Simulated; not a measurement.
## What DFT gives for Ca₂EuPd

```yaml
crystal:
  lattice:
    - [4.48492, -0.00031, 0.00024]
    - [2.24283, -5.40967, 0.00161]
    - [-0.00044, 0.00224, -8.15607]
  atoms:
    - { symbol: Pd, position: [0.23933, 0.50902, 0.75050] }
    - { symbol: Pd, position: [0.64328, 0.61678, 0.25638] }
    - { symbol: Eu, position: [0.54050, 0.89166, 0.74038] }
    - { symbol: Eu, position: [0.45696, 0.08674, 0.24710] }
    - { symbol: Ca, position: [0.14250, 0.71412, 0.45426] }
    - { symbol: Ca, position: [0.86432, 0.26471, 0.93062] }
    - { symbol: Ca, position: [0.87005, 0.30642, 0.57324] }
    - { symbol: Ca, position: [0.13126, 0.72360, 0.05543] }
```

Level: PBE, collinear spin; 420 eV; 4×4×3 (shifted by 0, 0.5, 0.5 steps) mesh; fermi-dirac occupations (width 0.1 eV); the program, fixed geometry.

Magnetic state (reached from a saved solution, and it need not be the lowest): Eu3 up, Eu4 down.

What is the formation energy?

-0.03 eV an atom against the elements' usual phases (free molecules for gases, crystals otherwise, with no correction for O₂ or N₂), too near zero to call. Relaxing would lower it.

Give the Bader charges.

Bader charges in e: Ca +0.86, Eu +0.30 to +0.43, Pd -2.19 to -1.99. In the mean Ca gives up most and Pd takes most.

Is the cell too large or too small?

The pressure is 12.9 GPa (compression positive), so with the atoms held at these fractions the cell would first expand; the forces are large, so a full relaxation may end otherwise. The principal stresses 10.3, 13.6, 14.9 GPa differ, so its shape would change too.

What happens at the Fermi level?

It is a metal, with about 6.3 states/eV a cell as the mean within 0.25 eV of the Fermi level.

What do density and ELF say about some of the short contacts?

Pd–Eu at 2.55 Å: least valence density 0.47 e/Å³ and ELF 0.19 there. Pd–Ca at 2.64 Å: least valence density 0.28 e/Å³ and ELF 0.14 there. Ca–Ca at 2.93 Å: least valence density 0.10 e/Å³ and ELF 0.04 there. Both are smooth PAW fields, read partly inside the augmentation spheres.

Which atom feels the largest force, and which way?

The largest is on Eu4: 2.57 eV/Å, components (0.11, -2.56, -0.19). It makes 174° with the line to a nearest neighbour, Pd2 at 2.55 Å, pointing away from it.

Give the spin moments.

Eu3 +7.04, Eu4 -7.07 μB of spin moment in Bader basins; net size 0.03 μB a cell.

Origin: a cell with some sites substituted, so it need not be a known compound. Caveats: the k mesh is coarse if the cell is a metal; atoms or cell far from equilibrium; f shells without a U or exact exchange are poorly placed.

The run behind this (8 atoms in its input) took 3.4 min (wall time) on one thread (processor not recorded). The program was a development build.
